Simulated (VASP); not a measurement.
# BN: restarted molecular dynamics, 2 variants

BN, Fmm2 (no. 42), 8 atoms in the cell. PBE, molecular dynamics; PAW potentials N, B (PBE set).

| Restart from | Temperature at the end (K) | The same without a restart (K) | Potential energy at the end (eV/atom) | The same without a restart (eV/atom) | Electronic steps in the first step after the restart |
|---|---|---|---|---|---|
| CONTCAR with velocities, WAVECAR read | 1106.0 | 1106.0 | -8.72974 | -8.72974 | 5 |
| CONTCAR with velocities, no WAVECAR | 1105.0 | 1106.0 | -8.72974 | -8.72974 | 14 |

Limits: 60 fs of 8 atoms are too short for converged averages; the cell is only 2.5 Å across, so each atom moves in step with near copies of itself.

## Input of the first row

INCAR.step1:
```
GGA = PE
PREC = Normal
ENCUT = 400
EDIFF = 1E-6
NELMIN = 4
NELM = 60
ALGO = Normal
LREAL = Auto
LASPH = True
ISMEAR = 0
SIGMA = 0.05
ISYM = 0
LWAVE = True
LCHARG = False
IBRION = 0
NSW = 30
POTIM = 1.0
TEBEG = 1600
ISIF = 2
RANDOM_SEED = 45679 0 0
MDALGO = 2
SMASS = -3
KPAR = 2
```

INCAR.step2, as INCAR.step1 but for:
```
- LWAVE = True
+ LWAVE = False
```

KPOINTS:
```
k-points
0
Gamma
  4 2 3
```

POSCAR.step1:
```
BN
1.0
    2.5032642000      0.0000000000      0.0000000000
    0.0000000000      6.9906316600      0.0000000000
    0.0000000000      0.0000000000      4.3321824800
N B
4 4
Direct
    0.5000000000      0.0000000000      0.1666513400
    0.5000000000      0.5000000000      0.6666513400
    0.0000000000      0.0000000000      0.6666513400
    0.0000000000      0.5000000000      0.1666513400
    0.5000000000      0.0000000000      0.5000486500
    0.5000000000      0.5000000000      0.0000486500
    0.0000000000      0.0000000000      0.0000486500
    0.0000000000      0.5000000000      0.5000486500
```

Commands (each step's output is kept before the next begins):
```
cat potpaw_PBE.64/N/POTCAR potpaw_PBE.64/B/POTCAR > POTCAR
cp INCAR.step1 INCAR
cp POSCAR.step1 POSCAR
mpirun -np 2 vasp_std > vasp.out
cp CONTCAR POSCAR
cp INCAR.step2 INCAR
mpirun -np 2 vasp_std > vasp.out
```

Changes of the last row against the first:
```
(step 1)
- LWAVE = True
+ LWAVE = False
```

VASP 6.6.1 took 131 s on 2 cores (Intel Xeon Platinum 8488C (Sapphire Rapids)), a shared host.
